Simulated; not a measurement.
Level of theory: DFT PBE, scalar-relativistic, plane waves, PAW. All cells share a 420 eV cutoff and Γ-centred k meshes spaced at most about 0.3 Å⁻¹ (about 0.25 or finer for metals, 2π included). No spin polarisation in the final relaxations.

These are static total energies at zero pressure. All come from trial cells, and lower structures may exist.

**Question.** These unrelaxed guesses for Ge are each relaxed within their symmetry. Order them by the energy at which they end, lowest first.
A.

Space group Cmmm (No. 65). a = 5.790 Å, b = 6.533 Å, c = 1.719 Å, α = 90.00°, β = 90.00°, γ = 90.00°
```tsv
atom	site	symmetry	x	y	z
Ge	2a	mmm	0.0000	0.0000	0.0000
```

B.

Space group Im-3m (No. 229). a = 4.800 Å, b = 4.800 Å, c = 4.800 Å, α = 90.00°, β = 90.00°, γ = 90.00°
```json
{"atom": "Ge", "site": "6b", "symmetry": "4/mm.m", "x": "0.0000", "y": "0.5000", "z": "0.0000"}
```

**Answer.** A (ends in Pm-3m, simple cubic type, 0 meV/atom), B (ends in Im-3m, 0.31 eV/atom).

Cells relaxed within their symmetry can be saddle points. The part of the Crystallography Open Database at hand lists Ge in space groups No. 64, 96, 227; no cell shown has one of them. Some types were kept out of the candidates beforehand, so the set may lack a known form.

Run times: of two of the runs behind this (PBE cell relaxation), the shorter took 4.7 s of wall time and the longer 23 s, on one thread of Arm Neoverse V2 or Intel Xeon 6975P-C (Granite Rapids). Launch command: `dft run input.yaml --threads 1 --pin off --max-ram 2048MiB --backend cpu --events-out ev --progress --plain --runs-dir out`. The hosts were shared with other jobs. The program was a development build.
